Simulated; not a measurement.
All numbers below come from DFT PBE, scalar-relativistic, plane waves, PAW. Settings: cutoff 420 eV, Γ-centred meshes spaced at most about 0.3 Å⁻¹, and about 0.25 Å⁻¹ or finer for metals (2π included), Gaussian smearing. Spin is collinear.

Each guess is relaxed in cell and atoms at zero pressure, on a coarse mesh first where it starts far from rest and then on a converged one. The steps can't lower the symmetry of the start, but it can rise. Energies are static (0 K, no zero-point motion).

Two unrelaxed guesses for Eu2BeAs2:

A. (collinear spin from parallel moments)

```yaml
crystal:
  lattice:
    - [4.29122, 0.00000, 0.00000]
    - [0.00000, 4.29122, 0.00000]
    - [0.00000, 0.00000, 6.87747]
  atoms:
    - { symbol: Eu, position: [0.00000, 0.00000, 0.50000] }
    - { symbol: Eu, position: [0.50000, 0.50000, 0.00000] }
    - { symbol: Be, position: [0.50000, 0.50000, 0.50000] }
    - { symbol: As, position: [0.00000, 0.50000, 0.50000] }
    - { symbol: As, position: [0.50000, 0.00000, 0.50000] }
```

B. (collinear spin from parallel moments)

```yaml
crystal:
  lattice:
    - [4.11089, 0.00000, 0.00000]
    - [-2.05544, 3.56013, 0.00000]
    - [0.00000, 0.00000, 7.29702]
  atoms:
    - { symbol: Eu, position: [0.33333, 0.66667, 0.29101] }
    - { symbol: Eu, position: [0.66667, 0.33333, 0.70899] }
    - { symbol: Be, position: [0.00000, 0.00000, 0.00000] }
    - { symbol: As, position: [0.33333, 0.66667, 0.62565] }
    - { symbol: As, position: [0.66667, 0.33333, 0.37435] }
```

Question: Which guess leads to the lower structure, and by how much?

Answer: B ends lower, by 0.46 eV/atom. A: P4/mmm at 25.3 Å³/atom → P4/mmm at 31.9 Å³/atom; B: P-3m1 at 21.4 Å³/atom → P-3m1 at 25.8 Å³/atom. Counting As atoms around Be and Eu (those within 1.25 times the shortest such distance or 1.15 times the sum of covalent radii; the shortest distance is added where it is long for a bond; a slash parts the counts of unlike sites), the end of A has Eu 4/8 from 3.8 Å, Be 4 from 2.7 Å and the end of B has Eu 5, Be 6 from 3.2 Å. End of A. Conventional cell: a = 5.499 Å, c = 5.268 Å. Around Eu on its first site lie 4 As at 2.75 Å; Be has 2 Eu at 2.63 Å and 4 As at 2.75 Å; As is surrounded by 2 Be at 2.75 Å and 2 Eu at 2.75 Å; 1 more site not described. End of B. Conventional cell: a = 4.954 Å, c = 6.075 Å. Around Eu lie 5 As at 2.86–3.11 Å and 3 Be at 3.26 Å; Be is surrounded by 6 As at 3.18 Å and 6 Eu at 3.26 Å; around As lie 5 Eu at 2.86–3.11 Å and 3 Be at 3.18 Å.

Ends held by symmetry can be saddle points. Neither end is the lowest form computed: that has space group P4/mmm (No. 123) and lies 28 meV/atom below the better end. The 4f shell of Eu is treated without a Hubbard U, which places its levels poorly. Another magnetic order may lie lower. Some candidate types were left out of the draw beforehand, so a known form may be missing.
